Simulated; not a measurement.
A relaxed cell of Ta5N is given with its symmetry left out. The cell was found from a proposed guess, not taken from experiment.

Method: DFT PBE, scalar-relativistic, plane waves, PAW. Cutoff 420 eV, Γ-centred mesh, Gaussian smearing, no spin polarisation.

```yaml
crystal:
  lattice:
    - [-3.46555, 3.46555, 2.04203]
    - [3.46555, -3.46555, 2.04203]
    - [3.46555, 3.46555, -2.04203]
  atoms:
    - { symbol: Ta, position: [0.00000, 0.00000, 0.00000] }
    - { symbol: Ta, position: [0.80195, 0.60302, 0.40497] }
    - { symbol: Ta, position: [0.39698, 0.80195, 0.19893] }
    - { symbol: Ta, position: [0.19805, 0.39698, 0.59503] }
    - { symbol: Ta, position: [0.60302, 0.19805, 0.80107] }
    - { symbol: N, position: [0.50000, 0.50000, 0.00000] }
```

The zero of energy is the elements' standard structures at the same level (N₂ as a molecule); no fitted shifts are applied.

Question: What space group does it have?

Answer: I4/m (No. 87). Conventional cell: a = 6.931 Å, c = 4.084 Å. Ta on a site of symmetry 4/m has 2 N at 2.04 Å and 12 Ta at 3.01–3.07 Å; Ta on a site of symmetry m is surrounded by 1 N at 2.21 Å and 12 Ta at 2.97–3.13 Å; N is surrounded by 2 Ta at 2.04 Å and 4 Ta at 2.21 Å.

Question: How far does it lie from the elements in energy?

Answer: −0.33 eV/atom.

Question: Is it a metal?

Answer: Yes, bands cross the Fermi level on the 10×10×10 mesh.

The last run used a 10×10×10 mesh for its 6-atom cell and Gaussian smearing of 0.10 eV. These runs have no spin–orbit coupling, which can matter for Ta. A structure relaxed within its symmetry needn't be a true minimum. Another cell of the same search, in I4/mmm, lies 47 meV/atom lower, so this cell isn't the stable form at this level.

Wall times with 6 atoms in the input, where recorded: PBE single point (2 runs), 23 s each; PBE cell relaxation (3 runs), 23 s to 2.3 min each. They ran on one thread of Intel Xeon Platinum 8488C (Sapphire Rapids). Launch command: `dft run input.yaml --threads 1 --pin off --max-ram 2560MiB --backend cpu --events-out ev --progress --plain --runs-dir out`. Each time covers all that its run computed. The hosts were shared, so the times are rough. The program was a development build.
